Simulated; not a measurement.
LaH3 in the BiF3-type structure

Computed with an electronic-structure code (plane waves, PAW, 420 eV cutoff): PBE, scalar-relativistic, no spin polarisation, Γ-centred 10×10×10 mesh, 0.05 eV Gaussian smearing; PAW files: the program's generated set soft_2.

```cif
data_structure
_symmetry_space_group_name_H-M 'Fm-3m'
_symmetry_Int_Tables_number 225
_cell_length_a 5.5714
_cell_length_b 5.5714
_cell_length_c 5.5714
_cell_angle_alpha 90.000
_cell_angle_beta 90.000
_cell_angle_gamma 90.000
_cell_volume 172.94
loop_
_atom_site_label
_atom_site_type_symbol
_atom_site_symmetry_multiplicity
_atom_site_Wyckoff_symbol
_atom_site_fract_x
_atom_site_fract_y
_atom_site_fract_z
_atom_site_occupancy
La1 La 4 a 0.00000 0.00000 0.00000 1
H1 H 4 b 0.50000 0.00000 0.00000 1
H2 H 8 c 0.25000 0.75000 0.75000 1
```

The start was a prototype's sites filled with these elements, not a measured cell.

Problem. Which orbitals carry the states at the Fermi level, and how many states are there?

Solution. Within 0.1 eV of it: La 5d 90 % (shares among the projected shells; no valence p shell of La is among them). The Fermi level sits on a steep edge: the density of states is 0.0, 0.0 and 0.3 states/eV per cell at −0.1, 0 and +0.1 eV.

Density of states (tetrahedra, averaged over 0.4 eV; states/eV per cell of 4 atoms; energy in eV from the Fermi level; projections on Löwdin-orthogonalised atomic orbitals, summed over sites):

```csv
E,total,La 4f,La 5d,H 1s,La 6s,La 5p
-5.65,1.5,0.0,0.6,0.7,0.1,0.1
-5.25,2.2,0.0,0.9,1.0,0.1,0.1
-4.85,2.2,0.0,0.8,1.2,0.0,0.1
-4.45,2.2,0.1,0.6,1.3,0.0,0.2
-4.05,1.2,0.1,0.4,0.7,0.0,0.1
-3.65,1.3,0.1,0.4,0.8,0.0,0.1
-3.25,0.8,0.1,0.2,0.5,0.0,0.0
-2.85,0.6,0.1,0.2,0.3,0.0,0.0
-2.45,0.4,0.1,0.1,0.3,0.0,0.0
-2.05,0.2,0.0,0.0,0.2,0.0,0.0
-1.65,0.2,0.0,0.0,0.1,0.0,0.0
-1.25,0.1,0.0,0.0,0.1,0.0,0.0
-0.85,0.1,0.0,0.0,0.0,0.0,0.0
-0.45,0.0,0.0,0.0,0.0,0.0,0.0
-0.05,0.1,0.0,0.1,0.0,0.0,0.0
0.35,2.6,0.7,1.8,0.0,0.0,0.0
0.75,5.9,3.7,1.9,0.1,0.1,0.0
1.15,11.3,10.4,0.8,0.0,0.0,0.0
1.55,16.3,15.6,0.6,0.1,0.0,0.0
1.95,2.4,1.5,0.8,0.1,0.0,0.0
2.35,2.5,0.9,1.3,0.2,0.0,0.0
2.75,1.9,0.5,1.1,0.3,0.0,0.0
3.15,1.9,0.3,1.2,0.3,0.0,0.0
3.55,2.2,0.2,1.6,0.3,0.0,0.0
3.95,2.6,0.2,1.9,0.4,0.1,0.0
4.35,2.3,0.1,1.7,0.3,0.1,0.0
4.75,1.8,0.1,1.1,0.4,0.1,0.0
5.15,1.5,0.0,0.8,0.4,0.2,0.0
```

Formal charges La³⁺, H⁻ balance and leave closed shells on every ion, yet the run finds no gap: the anions' valence bands overlap the cations' empty bands by 0.2 eV on the mesh. Semilocal functionals make gaps too small, by up to about 1 eV in such compounds, so the real crystal may have a narrow gap or be a semimetal.

Spin–orbit coupling, which matters for such heavy elements, is left out.

Run time: the PBE single point behind this (4 atoms in its input) took 10 s on 2 threads of Arm Neoverse V2, with a peak memory of 0.33 GiB. The command was `dft run input.yaml --threads 2 --pin off --max-ram 2662MiB --backend cpu --events-out ev --progress --plain --runs-dir out`. The host was shared with other jobs. The program was a development build.
